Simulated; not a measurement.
Computed with DFT PBE, scalar-relativistic, plane waves, PAW, and for the lanthanide a 4f-in-core norm-conserving potential. All cells share a 690 eV cutoff and Γ-centred k meshes spaced at most about 0.3 Å⁻¹ (about 0.25 or finer for metals, 2π included). No spin polarisation in the final relaxations.

These are static total energies at zero pressure. All come from trial cells, and lower structures may exist.

Question: These unrelaxed guesses for SmBAs2 are each relaxed within their symmetry. Order them by the energy at which they end, lowest first.
1.

```
Sm B As
1.0
     3.83720    0.00000    0.00000
     0.00000    3.83720    0.00000
     0.00000    0.00000    5.40914
Sm B As
1 1 2
Direct
  0.50000 0.50000 0.50000
  0.00000 0.00000 0.00000
  0.00000 0.00000 0.50000
  0.50000 0.50000 0.00000
```

2.

```
Sm B As
1.0
     4.29468    0.00000    0.00000
     0.00000    4.29468    0.00000
     0.00000    0.00000    3.97434
Sm B As
1 1 2
Cartesian
  2.1473 2.1473 1.9872
  0.0000 0.0000 0.0000
  2.1473 0.0000 0.0000
  0.0000 2.1473 0.0000
```

3.

```
Sm B As
1.0
    -2.65153    2.65153    3.22394
     2.65153   -2.65153    3.22394
     2.65153    2.65153   -3.22394
Sm B As
1 1 2
Direct
  0.00000 0.00000 0.00000
  0.25000 0.75000 0.50000
  0.93236 0.43236 0.50000
  0.56764 0.06764 0.50000
```

4.

```
Sm B As
1.0
     3.98517    0.00000    0.00000
    -1.99258    3.45126    0.00000
     0.00000    0.00000    5.94626
Sm B As
1 1 2
Direct
  0.00000 0.00000 0.00000
  0.33333 0.66667 0.50000
  0.66667 0.33333 0.73526
  0.66667 0.33333 0.26474
```

Answer: 2 (ends in P4/mmm, 0 meV/atom), 3 (ends in I-4m2, 76 meV/atom), 4 (ends in P-6m2, 0.42 eV/atom), 1 (ends in P4/mmm, 0.46 eV/atom).

Cells relaxed within their symmetry can be saddle points. Some types were kept out of the candidates beforehand, so the set may lack a known form.

The lanthanide is trivalent by construction, without f bands, f moments or other valences.

Cost: 4 of the runs behind this (PBE cell relaxation; inputs of 4 atoms) took 2 to 6.5 min of wall time each, on one thread of Arm Neoverse V1. Launch command: `dft run input.yaml --threads 1 --pin off --max-ram 2560MiB --backend cpu --events-out ev --progress --plain --runs-dir out`. The hosts were shared, so the times are rough. The program was a development build.
